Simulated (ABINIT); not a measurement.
An input for ABINIT 10.8.3 (patched build) (CaF2):

Contents of run.abi:

```
# Pseudopotentials
pp_dirpath "./"
pseudos "Ca.GGA_PBE-JTH.xml, F.GGA_PBE-JTH.xml"

# Structure
acell 3*1.0 Angstrom
rprim
     3.5855300000     0.0000000000     0.0000000000
    -1.7927700000     3.1051600000     0.0000000000
     0.0000000000     0.0000000000     4.3060900000
ntypat 2
znucl 20 9
natom 3
typat 1 2 2
xred
     0.0000000000     0.0000000000     0.0000000000
     0.3333300000     0.6666700000     0.7766100000
     0.6666700000     0.3333300000     0.2233900000

# Plane-wave basis
ecut 28.0
pawecutdg 50.0
pawxcdev 0

# k points
kptopt 1
ngkpt 6 5 5
nshiftk 1
shiftk 0.0 0.0 0.0

# Exchange and correlation
ixc 11

# Bands and occupations
nband 16
occopt 3
tsmear 0.00183747

# SCF cycle
nstep 50
tolvrs 1.0e-9

# Output
iomode 3
prtwf 0
prtden 0
prteig 0
prtebands 0
```

Potentials or basis: JTH PAW PBE v2.0.

Launch:

```console
$ abinit run.abi > log 2>&1
```

Problem. What does the program do with it?

Solution. The run stopped without a result. It printed:

run.abo:

```text
.Version 10.8.3 of ABINIT

--- !ERROR
message: |
    Chksymbreak = 1. It has been observed that the k point grid is not symmetric:
    for the symmetry number: 3
    with symrec= -1 1 0 0 1 0 0 0 1
    the symmetric of the k point number: 6 with components:    -1.666667E-01    0.000000E+00    0.000000E+00
    does not belong to the k point grid.
    Read the description of the input variable chksymbreak,
    You might switch it to zero, or change your k point grid to one that is symmetric.
...
```

Timing: the PBE single point behind this (3 atoms in its input) lasted 0.3 s of wall time on one thread of Intel Xeon Platinum 8259CL (Skylake/Cascade Lake). The host was shared with other jobs, which can slow a run.
